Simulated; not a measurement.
The elements of this relaxed trial crystal are hidden behind letters.

```
lattice vectors (Å)
   5.3288    0.0000    0.0000
  -2.6644    4.6149    0.0000
   0.0000    0.0000    5.2088
fractional positions
X 0.5000 0.0000 0.5553
X 0.0000 0.5000 0.5553
X 0.5000 0.5000 0.5553
X 0.0000 0.0000 0.3328
Z 0.3333 0.6667 0.0543
Z 0.6667 0.3333 0.0543
Z 0.0000 0.0000 0.8400
```

Computed with an electronic-structure code, DFT PBE, scalar-relativistic, plane waves, PAW. Plane waves to 420 eV, a 6×6×6 mesh through Γ for the 7-atom cell and 0.10 eV Gaussian smearing; no spin polarisation.

| Quantity | Value |
| --- | --- |
| Space group | P6mm (No. 183) |
| Conventional cell | a = 5.329 Å, c = 5.209 Å |
| Volume per atom | 18.30 Å³ |
| Density | 4.11 g/cm³ |
| Energy over the elements | +0.09 eV/atom |
| Gap on the 6×6×6 mesh of the 7-atom cell | 0 eV (a metal) |

Energies are uncorrected and count from the elements' standard states at the same level.

Question: X is a p-block element of period 3 and Z is a p-block element of period 4. Which elements are they?

Answer: X = Al, Z = Ga, so the formula is Al4Ga3. Density times volume gives a mean mass of 4.11 × 18.30/1.6605 = 45.3 u per atom, and this set has 45.3 u. Among the elements that the hints allow, noble gases aside, only these give it. Al on a site of symmetry 2mm is surrounded by 4 Al at 2.66 Å, 2 Al at 2.91 Å and 6 Ga at 3.02–3.05 Å; around Al on a site of symmetry 6mm lie 2 Ga at 2.57–2.64 Å, 6 Al at 2.91 Å and 6 Ga at 3.40 Å; around Ga on a site of symmetry 3m lie 6 Al at 3.02–3.03 Å, 3 Ga at 3.08 Å, 3 Ga at 3.27 Å and 3 Al at 3.40 Å; 1 more site not described.

Symmetry constrained the relaxation, so the result can be a saddle point. Another cell of the same search, in R-3m, lies 71 meV/atom lower, so this cell isn't the stable form at this level.

Run times: 3 of the runs behind this (PBE cell relaxation; inputs of 7 atoms) took 30 s to 2.4 min of wall time each, on one thread of Intel Xeon 6975P-C (Granite Rapids). Launch command: `dft run input.yaml --threads 1 --pin off --max-ram 2560MiB --backend cpu --events-out ev --progress --plain --runs-dir out`. The hosts were shared, so the times are rough. The program was a development build.
